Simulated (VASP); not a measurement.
The system is NbSiN3.

```
CELL_PARAMETERS angstrom
3.18273 0.00000 0.00000
-1.59136 2.75632 0.00000
0.00000 0.00000 11.53381
ATOMIC_POSITIONS crystal
Nb 0.66667 0.33333 0.75000
Nb 0.33333 0.66667 0.25000
Si 0.00000 0.00000 0.50000
Si 0.00000 0.00000 0.00000
N 0.33333 0.66667 0.41256
N 0.66667 0.33333 0.91256
N 0.66667 0.33333 0.58744
N 0.33333 0.66667 0.08744
N 0.00000 0.00000 0.25000
N 0.00000 0.00000 0.75000
```

The cell was built by a generator and needn't be a form met in nature.

| Quantity | Value |
| --- | --- |
| Program | VASP 6.6.1 |
| Task | relaxation of cell and atoms |
| Functional | PBE |
| Potentials or basis | VASP PAW PBE potentials, release 64 (Nb_sv, Si, N) |
| Cutoff | 520 eV |
| k mesh | 5 × 5 × 2 |
| Occupations | gaussian, width 0.15 eV |
| Spin | no spin polarisation |

At the start: pressure 39.2 GPa; volume 10.12 Å³/atom.

Q: How do energy, volume and symmetry change on relaxing?

A: Over 11 steps the energy falls by 336.8 meV/atom and the volume is 11.18 Å³/atom (+10.5 %); space group P6_3/mmc (No. 194, to 0.05 Å).

Step by step:
| step | energy change (eV) | largest force (eV/Å) | pressure (GPa) | volume (Å³) |
| --- | --- | --- | --- | --- |
| 1 | 0.0000 | 7.3321 | 39.19 | 101.18 |
| 2 | 1.5930 | 1.6665 | -23.71 | 140.66 |
| 3 | -3.1971 | 0.7333 | -4.32 | 114.78 |
| 4 | -3.3044 | 0.4100 | -1.64 | 113.09 |
| 5 | -3.3455 | 0.0940 | 2.44 | 111.00 |
| 6 | -3.3467 | 0.0256 | 2.16 | 111.25 |
| 7 | -3.3464 | 0.0286 | 1.75 | 111.45 |
| 8 | -3.3521 | 0.0153 | -2.99 | 113.52 |
| 9 | -3.3665 | 0.0022 | -0.98 | 112.56 |
| 10 | -3.3665 | 0.0020 | -0.93 | 112.54 |
| 11 | -3.3683 | 0.0530 | 0.37 | 111.82 |

Final structure:
```xyz
10
Lattice="3.2519 0.0000 0.0000 -1.6259 2.8162 0.0000 0.0000 0.0000 12.2096" Properties=species:S:1:pos:R:3 pbc="T T T"
Nb    1.6259    0.9387    9.1572
Nb    0.0000    1.8775    3.0524
Si    1.6259    2.8162    6.1048
Si    1.6259    2.8162    0.0000
N     0.0000    1.8775    5.1912
N     1.6259    0.9387   11.2960
N     1.6259    0.9387    7.0184
N     0.0000    1.8775    0.9136
N     3.2519    0.0000    3.0524
N     1.6259    2.8162    9.1572
```

Caveat: the k mesh is coarse (spacing up to 0.46 Å⁻¹), so the values aren't converged.

Timing: the PBE cell relaxation behind this (10 atoms in its input) took 2 min (wall time) on one MPI rank of Intel Xeon 6975P-C (Granite Rapids). Launch command: `mpirun -np 1 vasp_std > vasp.out`. The host was shared with other jobs, which can slow a run.
